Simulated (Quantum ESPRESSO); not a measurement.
# GaF (F-43m) in Quantum ESPRESSO: a series of runs

One crystal, GaF, is run at these levels: LDA, PBE; tasks: phonons and Raman activities.

Program: Quantum ESPRESSO 7.5. These are calculated values, not measurements. Logs are shortened: lines on timing, memory, paths and dates and some standing lists are left out, and cuts for length are marked.

### Step 1. Starting point

The structure is cubic, space group F-43m (No. 216). Conventional cell: a = 5.154 Å, b = 5.154 Å, c = 5.154 Å, α = 90.00°, β = 90.00°, γ = 90.00°. Ga (site symmetry -43m) has 4 F at 2.23 Å as nearest neighbours. F (site symmetry -43m) is surrounded by 4 Ga at 2.23 Å.

The cell was built by a generator and needn't be a form met in nature.

### Step 2. Phonons and Raman activities, LDA

Contents of pw.in:

```
&CONTROL
  calculation = 'scf'
  prefix = 'pwscf'
  outdir = './tmp'
  pseudo_dir = './pseudo'
  tprnfor = .true.
  tstress = .true.
  disk_io = 'low'
/
&SYSTEM
  ibrav = 0
  nat = 2
  ntyp = 2
  ecutwfc = 56
  ecutrho = 448
  nbnd = 20
  occupations = 'smearing'
  smearing = 'fd'
  degauss = 0.00367493
/
&ELECTRONS
  conv_thr = 4d-10
  electron_maxstep = 120
  mixing_beta = 0.5
/
ATOMIC_SPECIES
Ga    69.7230 ga_lda_v1.4.uspp.F.UPF
F     18.9984 f_lda_v1.4.uspp.F.UPF
CELL_PARAMETERS angstrom
   0.0000000000    2.5769602800    2.5769602800
   2.5769602800    0.0000000000    2.5769602800
   2.5769602800    2.5769602800    0.0000000000
ATOMIC_POSITIONS crystal
Ga     0.2500000000    0.2500000000    0.2500000000
F      0.0000000000    0.0000000000    0.0000000000
K_POINTS automatic
4 4 4 1 1 1
```

Contents of relax.in:

```
&CONTROL
  calculation = 'vc-relax'
  prefix = 'pwscf'
  outdir = './tmp'
  pseudo_dir = './pseudo'
  tprnfor = .true.
  tstress = .true.
  disk_io = 'low'
  nstep = 40
  forc_conv_thr = 0.0001
  etot_conv_thr = 1d-06
/
&SYSTEM
  ibrav = 0
  nat = 2
  ntyp = 2
  ecutwfc = 56
  ecutrho = 448
  nbnd = 20
  occupations = 'smearing'
  smearing = 'fd'
  degauss = 0.00367493
/
&ELECTRONS
  conv_thr = 4d-10
  electron_maxstep = 120
  mixing_beta = 0.5
/
&IONS
  ion_dynamics = 'bfgs'
/
&CELL
  cell_dynamics = 'bfgs'
  press = 0
  press_conv_thr = 0.2
/
ATOMIC_SPECIES
Ga    69.7230 ga_lda_v1.4.uspp.F.UPF
F     18.9984 f_lda_v1.4.uspp.F.UPF
CELL_PARAMETERS angstrom
   0.0000000000    2.5769602800    2.5769602800
   2.5769602800    0.0000000000    2.5769602800
   2.5769602800    2.5769602800    0.0000000000
ATOMIC_POSITIONS crystal
Ga     0.2500000000    0.2500000000    0.2500000000
F      0.0000000000    0.0000000000    0.0000000000
K_POINTS automatic
4 4 4 1 1 1
```

Contents of gamma.in:

```
&CONTROL
  calculation = 'bands'
  prefix = 'pwscf'
  outdir = './tmp'
  pseudo_dir = './pseudo'
  disk_io = 'low'
  verbosity = 'high'
/
&SYSTEM
  ibrav = 0
  nat = 2
  ntyp = 2
  ecutwfc = 56
  ecutrho = 448
  nbnd = 20
  occupations = 'smearing'
  smearing = 'fd'
  degauss = 0.00367493
/
&ELECTRONS
  conv_thr = 1d-08
  electron_maxstep = 120
  mixing_beta = 0.5
  diago_full_acc = .true.
  startingwfc = 'random'
/
ATOMIC_SPECIES
Ga    69.7230 ga_lda_v1.4.uspp.F.UPF
F     18.9984 f_lda_v1.4.uspp.F.UPF
CELL_PARAMETERS angstrom
   0.0000000000    2.7153754795    2.7153754795
   2.7153754795    0.0000000000    2.7153754795
   2.7153754795    2.7153754795    0.0000000000
ATOMIC_POSITIONS crystal
Ga     0.2500000000    0.2500000000    0.2500000000
F      0.0000000000    0.0000000000    0.0000000000
K_POINTS crystal
1
0.0 0.0 0.0 1
```

Contents of scf2.in:

```
&CONTROL
  calculation = 'scf'
  prefix = 'pwscf'
  outdir = './tmp'
  pseudo_dir = './pseudo'
  tprnfor = .true.
  tstress = .true.
  disk_io = 'low'
/
&SYSTEM
  ibrav = 0
  nat = 2
  ntyp = 2
  ecutwfc = 56
  ecutrho = 448
  nbnd = 20
  occupations = 'fixed'
/
&ELECTRONS
  conv_thr = 1d-13
  electron_maxstep = 120
  mixing_beta = 0.5
  startingpot = 'file'
/
ATOMIC_SPECIES
Ga    69.7230 ga_lda_v1.4.uspp.F.UPF
F     18.9984 f_lda_v1.4.uspp.F.UPF
CELL_PARAMETERS angstrom
   0.0000000000    2.7153754795    2.7153754795
   2.7153754795    0.0000000000    2.7153754795
   2.7153754795    2.7153754795    0.0000000000
ATOMIC_POSITIONS crystal
Ga     0.2500000000    0.2500000000    0.2500000000
F      0.0000000000    0.0000000000    0.0000000000
K_POINTS automatic
4 4 4 1 1 1
```

Contents of ph.in:

```
raman of GaF
&INPUTPH
  prefix = 'pwscf'
  outdir = './tmp'
  tr2_ph = 1d-18
  fildyn = 'dyn'
  niter_ph = 90
  alpha_mix(1) = 0.7
  epsil = .true.
/
0.0000000000 0.0000000000 0.0000000000
```

Contents of dynmat.in:

```
&INPUT
  fildyn = 'dyn'
  asr = 'crystal'
  lperm = .true.
  filout = 'dynmat.disp'
  fileig = 'dynmat.eig'
/
```

Contents of dynmat_lo.in:

```
&INPUT
  fildyn = 'dyn'
  asr = 'crystal'
  filout = 'dynmat_lo.disp'
  fileig = 'dynmat_lo.eig'
  q(1) = 0
  q(2) = 0
  q(3) = 1
/
```

Contents of scf_1x+.in:

```
&CONTROL
  calculation = 'scf'
  prefix = 'pwscf'
  outdir = './tmp'
  pseudo_dir = './pseudo'
  tprnfor = .true.
  disk_io = 'low'
/
&SYSTEM
  ibrav = 0
  nat = 2
  ntyp = 2
  ecutwfc = 56
  ecutrho = 448
  nbnd = 20
  occupations = 'fixed'
/
&ELECTRONS
  conv_thr = 1d-12
  electron_maxstep = 120
  mixing_beta = 0.5
/
ATOMIC_SPECIES
Ga    69.7230 ga_lda_v1.4.uspp.F.UPF
F     18.9984 f_lda_v1.4.uspp.F.UPF
CELL_PARAMETERS angstrom
   0.0000000000    2.7153754795    2.7153754795
   2.7153754795    0.0000000000    2.7153754795
   2.7153754795    2.7153754795    0.0000000000
ATOMIC_POSITIONS crystal
Ga     0.2472379510    0.2527620490    0.2527620490
F      0.0000000000    0.0000000000    0.0000000000
K_POINTS automatic
4 4 4 1 1 1
```

Contents of eps_1x+.in:

```
dielectric tensor, atom 1 moved
&INPUTPH
  prefix = 'pwscf'
  outdir = './tmp'
  tr2_ph = 1d-16
  epsil = .true.
  trans = .false.
  zeu = .false.
/
0.0 0.0 0.0
```

Contents of scf_1x-.in:

```
&CONTROL
  calculation = 'scf'
  prefix = 'pwscf'
  outdir = './tmp'
  pseudo_dir = './pseudo'
  tprnfor = .true.
  disk_io = 'low'
/
&SYSTEM
  ibrav = 0
  nat = 2
  ntyp = 2
  ecutwfc = 56
  ecutrho = 448
  nbnd = 20
  occupations = 'fixed'
/
&ELECTRONS
  conv_thr = 1d-12
  electron_maxstep = 120
  mixing_beta = 0.5
/
ATOMIC_SPECIES
Ga    69.7230 ga_lda_v1.4.uspp.F.UPF
F     18.9984 f_lda_v1.4.uspp.F.UPF
CELL_PARAMETERS angstrom
   0.0000000000    2.7153754795    2.7153754795
   2.7153754795    0.0000000000    2.7153754795
   2.7153754795    2.7153754795    0.0000000000
ATOMIC_POSITIONS crystal
Ga     0.2527620490    0.2472379510    0.2472379510
F      0.0000000000    0.0000000000    0.0000000000
K_POINTS automatic
4 4 4 1 1 1
```

Contents of eps_1x-.in:

```
dielectric tensor, atom 1 moved
&INPUTPH
  prefix = 'pwscf'
  outdir = './tmp'
  tr2_ph = 1d-16
  epsil = .true.
  trans = .false.
  zeu = .false.
/
0.0 0.0 0.0
```

Potentials or basis: GBRV 1.5 LDA.

Run with:

```console
$ OMP_NUM_THREADS=1 mpirun -n 4 pw.x -nk 2 -in pw.in > pw.out
$ OMP_NUM_THREADS=1 mpirun -n 4 pw.x -nk 2 -in relax.in > relax.out
$ OMP_NUM_THREADS=1 mpirun -n 4 pw.x -in gamma.in > gamma.out
$ OMP_NUM_THREADS=1 mpirun -n 4 pw.x -nk 2 -in scf2.in > scf2.out
$ OMP_NUM_THREADS=1 mpirun -n 4 ph.x -nk 2 -in ph.in > ph.out
$ OMP_NUM_THREADS=1 mpirun -n 1 dynmat.x -in dynmat.in > dynmat.out
$ OMP_NUM_THREADS=1 mpirun -n 1 dynmat.x -in dynmat_lo.in > dynmat_lo.out
$ OMP_NUM_THREADS=1 mpirun -n 4 pw.x -nk 2 -in scf_1x+.in > scf_1x+.out
$ OMP_NUM_THREADS=1 mpirun -n 4 ph.x -nk 2 -in eps_1x+.in > eps_1x+.out
$ OMP_NUM_THREADS=1 mpirun -n 4 pw.x -nk 2 -in scf_1x-.in > scf_1x-.out
$ OMP_NUM_THREADS=1 mpirun -n 4 ph.x -nk 2 -in eps_1x-.in > eps_1x-.out
$ OMP_NUM_THREADS=1 mpirun -n 4 pw.x -nk 2 -in scf_1y+.in > scf_1y+.out
$ OMP_NUM_THREADS=1 mpirun -n 4 ph.x -nk 2 -in eps_1y+.in > eps_1y+.out
$ OMP_NUM_THREADS=1 mpirun -n 4 pw.x -nk 2 -in scf_1y-.in > scf_1y-.out
$ OMP_NUM_THREADS=1 mpirun -n 4 ph.x -nk 2 -in eps_1y-.in > eps_1y-.out
$ OMP_NUM_THREADS=1 mpirun -n 4 pw.x -nk 2 -in scf_1z+.in > scf_1z+.out
$ OMP_NUM_THREADS=1 mpirun -n 4 ph.x -nk 2 -in eps_1z+.in > eps_1z+.out
$ OMP_NUM_THREADS=1 mpirun -n 4 pw.x -nk 2 -in scf_1z-.in > scf_1z-.out
$ OMP_NUM_THREADS=1 mpirun -n 4 ph.x -nk 2 -in eps_1z-.in > eps_1z-.out
```

pw.out:

```text
This program is part of the open-source Quantum ESPRESSO suite
     for quantum simulation of materials; please cite
[... 6 lines left out ...]
     using ibrav=0 with symmetry is DISCOURAGED, use correct ibrav instead

     K-points division:     npool     =       2
     Subspace diagonalization in iterative solution of the eigenvalue problem:
     a serial algorithm will be used

     --------------------
     sticks:   dense  smooth     PW     G-vecs:    dense   smooth      PW
     Min         741     372    111                18558     6553    1114
     Max         742     373    112                18559     6554    1115
     Sum        1483     745    223                37117    13107    2229

     Using Slab Decomposition

     bravais-lattice index     =            0
     lattice parameter (alat)  =       6.8869  a.u.
     unit-cell volume          =     230.9669 (a.u.)^3
     number of atoms/cell      =            2
     number of atomic types    =            2
     number of electrons       =        26.00
     number of Kohn-Sham states=           20
     kinetic-energy cutoff     =      56.0000  Ry
     charge density cutoff     =     448.0000  Ry
     scf convergence threshold =      4.0E-10
     mixing beta               =       0.5000
     number of iterations used =            8  plain     mixing
     Exchange-correlation=  SLA  PZ   NOGX NOGC
                           (   1   1   0   0   0   0   0)

     celldm(1)=   6.886865  celldm(2)=   0.000000  celldm(3)=   0.000000
     celldm(4)=   0.000000  celldm(5)=   0.000000  celldm(6)=   0.000000

     crystal axes: (cart. coord. in units of alat)
               a(1) = (   0.000000   0.707107   0.707107 )
               a(2) = (   0.707107   0.000000   0.707107 )
               a(3) = (   0.707107   0.707107   0.000000 )

     reciprocal axes: (cart. coord. in units 2 pi/alat)
               b(1) = ( -0.707107  0.707107  0.707107 )
               b(2) = (  0.707107 -0.707107  0.707107 )
               b(3) = (  0.707107  0.707107 -0.707107 )

     PseudoPot. # 1 for Ga read from file:
     ga_lda_v1.4.uspp.F.UPF
     Pseudo is Ultrasoft + core correction, Zval = 19.0
     Generated by new atomic code, or converted to UPF format
     Using radial grid of  871 points,  6 beta functions with:
                l(1) =   0
                l(2) =   0
                l(3) =   1
                l(4) =   1
                l(5) =   2
                l(6) =   2
     Q(r) pseudized with  8 coefficients,  rinner =    1.250   1.250   1.250
                                                       1.250   1.250

     PseudoPot. # 2 for F  read from file:
     f_lda_v1.4.uspp.F.UPF
     Pseudo is Ultrasoft, Zval =  7.0
     Generated by new atomic code, or converted to UPF format
     Using radial grid of  799 points,  4 beta functions with:
                l(1) =   0
                l(2) =   0
                l(3) =   1
                l(4) =   1
     Q(r) pseudized with  8 coefficients,  rinner =    0.950   0.950   0.950

     atomic species   valence    mass     pseudopotential
     Ga               19.00    69.72300     Ga( 1.00)
     F                 7.00    18.99840     F ( 1.00)

     24 Sym. Ops. (no inversion) found

   Cartesian axes

     site n.     atom                  positions (alat units)
         1        Ga     tau(   1) = (   0.3535534   0.3535534   0.3535534  )
         2        F      tau(   2) = (   0.0000000   0.0000000   0.0000000  )

     number of k points=    10  Fermi-Dirac smearing, width (Ry)=  0.0037
                       cart. coord. in units 2pi/alat
        k(    1) = (   0.0883883   0.0883883   0.0883883), wk =   0.0625000
        k(    2) = (   0.2651650   0.2651650  -0.0883883), wk =   0.1875000
        k(    3) = (  -0.2651650  -0.2651650   0.4419417), wk =   0.1875000
        k(    4) = (  -0.0883883  -0.0883883   0.2651650), wk =   0.1875000
        k(    5) = (   0.4419417   0.0883883   0.0883883), wk =   0.1875000
        k(    6) = (  -0.0883883  -0.4419417   0.6187184), wk =   0.3750000
        k(    7) = (   0.0883883  -0.2651650   0.4419417), wk =   0.3750000
        k(    8) = (  -0.6187184   0.0883883   0.0883883), wk =   0.1875000
        k(    9) = (   0.2651650   0.2651650   0.2651650), wk =   0.0625000
        k(   10) = (  -0.2651650  -0.2651650   0.7954951), wk =   0.1875000

     Dense  grid:    37117 G-vectors     FFT dimensions: (  48,  48,  48)

     Smooth grid:    13107 G-vectors     FFT dimensions: (  36,  36,  36)

     Check: negative core charge=   -0.000001

     Initial potential from superposition of free atoms

     starting charge      25.0000, renormalised to      26.0000
     Starting wfcs are   16 randomized atomic wfcs +    4 random wfcs

     Self-consistent Calculation

     iteration #  1     ecut=    56.00 Ry     beta= 0.50
     Davidson diagonalization with overlap
     ethr =  1.00E-02,  avg # of iterations =  4.9

     total energy              =    -462.00485403 Ry
     estimated scf accuracy    <       3.49719062 Ry

     iteration #  2     ecut=    56.00 Ry     beta= 0.50
     Davidson diagonalization with overlap
     ethr =  1.00E-02,  avg # of iterations =  2.0

     total energy              =    -463.44383215 Ry
     estimated scf accuracy    <       0.76640383 Ry

     iteration #  3     ecut=    56.00 Ry     beta= 0.50
     Davidson diagonalization with overlap
     ethr =  2.95E-03,  avg # of iterations =  2.0

     total energy              =    -463.54284553 Ry
     estimated scf accuracy    <       0.05314121 Ry

     iteration #  4     ecut=    56.00 Ry     beta= 0.50
     Davidson diagonalization with overlap
     ethr =  2.04E-04,  avg # of iterations =  1.4

     total energy              =    -463.54294694 Ry
     estimated scf accuracy    <       0.00899005 Ry

     iteration #  5     ecut=    56.00 Ry     beta= 0.50
     Davidson diagonalization with overlap
     ethr =  3.46E-05,  avg # of iterations =  2.4
[... 15 lines left out ...]
     total energy              =    -463.54590866 Ry
     estimated scf accuracy    <       0.00000572 Ry

     iteration #  8     ecut=    56.00 Ry     beta= 0.50
     Davidson diagonalization with overlap
     ethr =  1.93E-08,  avg # of iterations =  2.0

     total energy              =    -463.54590973 Ry
     estimated scf accuracy    <       0.00000008 Ry

     iteration #  9     ecut=    56.00 Ry     beta= 0.50
     Davidson diagonalization with overlap
     ethr =  3.23E-10,  avg # of iterations =  2.4

     total energy              =    -463.54590975 Ry
     estimated scf accuracy    <          3.2E-09 Ry

     iteration # 10     ecut=    56.00 Ry     beta= 0.50
     Davidson diagonalization with overlap
     ethr =  1.22E-11,  avg # of iterations =  4.3

     End of self-consistent calculation

          k = 0.0884 0.0884 0.0884 (  1630 PWs)   bands (ev):

   -87.1580 -87.1580 -87.1580 -17.5907  -8.0395  -8.0395  -8.0294  -7.9486
    -7.9486  -0.0155   0.8402   0.8402   2.0565  11.9212  13.0463  13.0463
    18.2848  19.7213  19.7213  19.8340

          k = 0.2652 0.2652-0.0884 (  1630 PWs)   bands (ev):

   -87.1581 -87.1580 -87.1580 -17.5203  -8.0179  -8.0174  -7.9611  -7.9510
    -7.9321  -1.0151   0.4707   0.7357   3.9126   9.6643  12.0046  13.1889
    17.9468  18.4686  19.6616  21.9008

          k =-0.2652-0.2652 0.4419 (  1633 PWs)   bands (ev):

   -87.1581 -87.1581 -87.1580 -17.4791  -8.0159  -8.0077  -7.9444  -7.9321
    -7.8948  -1.4220   0.4156   0.5697   5.0373   8.2839  11.9867  12.8524
    17.0371  19.1695  19.7272  21.9682

          k =-0.0884-0.0884 0.2652 (  1631 PWs)   bands (ev):

   -87.1581 -87.1580 -87.1580 -17.5496  -8.0250  -8.0185  -7.9964  -7.9548
    -7.9409  -0.6530   0.6695   0.6799   3.2083  10.5638  12.7480  12.8331
    16.7179  19.4781  20.8875  21.4330

          k = 0.4419 0.0884 0.0884 (  1639 PWs)   bands (ev):

   -87.1581 -87.1581 -87.1580 -17.4921  -8.0014  -7.9860  -7.9777  -7.9337
    -7.9315  -1.0813   0.3541   0.4292   4.6627   9.1363  12.0334  12.6917
    14.8069  19.5575  22.3594  23.2247

          k =-0.0884-0.4419 0.6187 (  1636 PWs)   bands (ev):

   -87.1581 -87.1581 -87.1581 -17.4516  -7.9999  -7.9822  -7.9533  -7.9365
    -7.8728  -1.1767  -0.0875   0.2612   6.1380   8.4133  10.5188  12.0441
    15.7220  20.3693  20.8852  23.9874

          k = 0.0884-0.2652 0.4419 (  1634 PWs)   bands (ev):

   -87.1581 -87.1581 -87.1581 -17.4797  -8.0092  -7.9967  -7.9582  -7.9374
    -7.8989  -1.2097   0.1667   0.5195   5.0813   8.9124  11.1048  12.7356
    16.4958  19.5747  20.6057  22.8071

          k =-0.6187 0.0884 0.0884 (  1644 PWs)   bands (ev):

   -87.1581 -87.1581 -87.1581 -17.4519  -7.9995  -7.9661  -7.9593  -7.9277
    -7.8987  -1.2473   0.0984   0.2602   6.0357   7.8153  11.5975  12.6665
    13.8936  18.8813  23.6796  25.0329

          k = 0.2652 0.2652 0.2652 (  1634 PWs)   bands (ev):

   -87.1581 -87.1580 -87.1580 -17.5029  -8.0193  -8.0193  -7.9377  -7.9377
    -7.9286  -1.3299   0.6696   0.6696   4.2596   8.7224  12.9635  12.9635
    17.2418  19.1021  19.1021  21.1827

          k =-0.2652-0.2652 0.7955 (  1637 PWs)   bands (ev):

   -87.1581 -87.1581 -87.1581 -17.4629  -8.0103  -7.9867  -7.9518  -7.9407
    -7.8753  -1.2382  -0.0686   0.4948   5.6987   8.6336  10.3679  12.8848
    16.1459  20.0794  20.8063  23.0777

     the Fermi energy is     6.9955 ev

!    total energy              =    -463.54590975 Ry
     estimated scf accuracy    <          7.9E-11 Ry
     smearing contrib. (-TS)   =      -0.00000000 Ry
     internal energy E=F+TS    =    -463.54590975 Ry

     The total energy is F=E-TS. E is the sum of the following terms:
     one-electron contribution =    -402.62248615 Ry
     hartree contribution      =     210.78502763 Ry
     xc contribution           =     -56.79918710 Ry
     ewald contribution        =    -214.90926414 Ry

     convergence has been achieved in  10 iterations

     Forces acting on atoms (cartesian axes, Ry/au):

     atom    1 type  1   force =     0.00000000    0.00000000   -0.00000000
     atom    2 type  2   force =     0.00000000    0.00000000   -0.00000000

     Total force =     0.000000     Total SCF correction =     0.000000

     Computing stress (Cartesian axis) and pressure

          total   stress  (Ry/bohr**3)                   (kbar)     P=       81.49
   0.00055393   0.00000000  -0.00000000           81.49        0.00       -0.00
   0.00000000   0.00055393  -0.00000000            0.00       81.49       -0.00
  -0.00000000  -0.00000000   0.00055393           -0.00       -0.00       81.49

=------------------------------------------------------------------------------=
   JOB DONE.
=------------------------------------------------------------------------------=
```

Run time: 10 min. Hardware: 4 MPI ranks of Arm Neoverse V2, shared host; peak memory 0.44 GiB.

What came out:

| Property | Result |
| --- | --- |
| Free energy | -6306.9976 eV |
| Relaxed volume | 20.02 Å³/atom |
| Relaxed cell | a = 3.840 Å, b = 3.840 Å, c = 3.840 Å, α = 60.00°, β = 60.00°, γ = 60.00° |
| Space group after relaxing (to 0.05 Å) | F-43m (No. 216) |
| Pressure after relaxing | 0.1 GPa |
| Electronic dielectric tensor (diagonal) | 4.84 |
| Born charges (mean of the diagonal) | Ga +1.51; F -1.50 e |
| Highest phonon frequency at Γ, LO-TO splitting left out | 92 cm⁻¹ |
| Static dielectric tensor (diagonal) | 26.86 |

The path:
```
step  energy change (eV)  largest force (eV/Å)  pressure (GPa)  volume (Å³)
   1              0.0000                0.0000            8.15        34.23
   2             -0.0614                0.0000            5.56        35.67
   3             -0.1055                0.0000            3.14        37.30
   4             -0.1306                0.0000            0.38        39.66
   5             -0.1311                0.0000            0.04        40.00
   6             -0.1312                0.0000            0.00        40.04
   7             -0.1312                0.0000            0.00        40.04
```

Final structure:
```cif
data_structure
_symmetry_space_group_name_H-M 'P 1'
_symmetry_Int_Tables_number 1
_cell_length_a 3.8401
_cell_length_b 3.8401
_cell_length_c 3.8401
_cell_angle_alpha 60.000
_cell_angle_beta 60.000
_cell_angle_gamma 60.000
_cell_volume 40.04
loop_
_atom_site_label
_atom_site_type_symbol
_atom_site_fract_x
_atom_site_fract_y
_atom_site_fract_z
_atom_site_occupancy
Ga1 Ga 0.25000 0.25000 0.25000 1
F1 F 0.00000 0.00000 0.00000 1
```

Phonon frequencies in cm⁻¹ (negative: imaginary):
```
              q point           frequencies
(0.000, 0.000, 0.000)  -11 -11 -11 92 92 92
```

Electronic dielectric tensor:
```
4.84 0.00 0.00
0.00 4.84 0.00
0.00 0.00 4.84
```

Born effective charge tensors (e):
atom 1, Ga
```
1.51 0.00 0.00
0.00 1.51 0.00
0.00 0.00 1.51
```
atom 2, F
```
-1.50  0.00  0.00
 0.00 -1.50  0.00
 0.00  0.00 -1.50
```

Optical modes at Γ, degenerate ones joined, polar ones without the macroscopic field:
```
cm⁻¹  components  symmetry     active in  IR intensity, summed ((D/Å)²/amu)
  92           3        T2  IR and Raman                              10.54
```

Zone-centre frequencies without and with the macroscopic field along z (cm⁻¹):
```tsv
	optical modes in rising order
without	92 92 92
with the field	92 92 217
```

Static dielectric tensor, electrons and zone-centre modes:
```
26.86  0.00  0.00
 0.00 26.86  0.00
 0.00  0.00 26.86
```

Non-resonant Raman activities from finite differences of the dielectric tensor, degenerate modes summed:
| cm⁻¹ | modes | symmetry | activity (Å⁴/amu) |
| --- | --- | --- | --- |
| 92 | 3 | T2 | 3.2 |

Volume times the derivative of the susceptibility by an atom's move (Å²), components over 0.05:
```tsv
atom	move	component	value
1 Ga	x	yz	-0.86
1 Ga	y	xz	-0.86
1 Ga	z	xy	-0.86
2 F	x	yz	0.86
2 F	y	xz	0.86
2 F	z	xy	0.86
```

Caveat: the volume moved by over 15 % at a fixed basis, so the end points are rough.

(Part 1 of 2 ends here.)
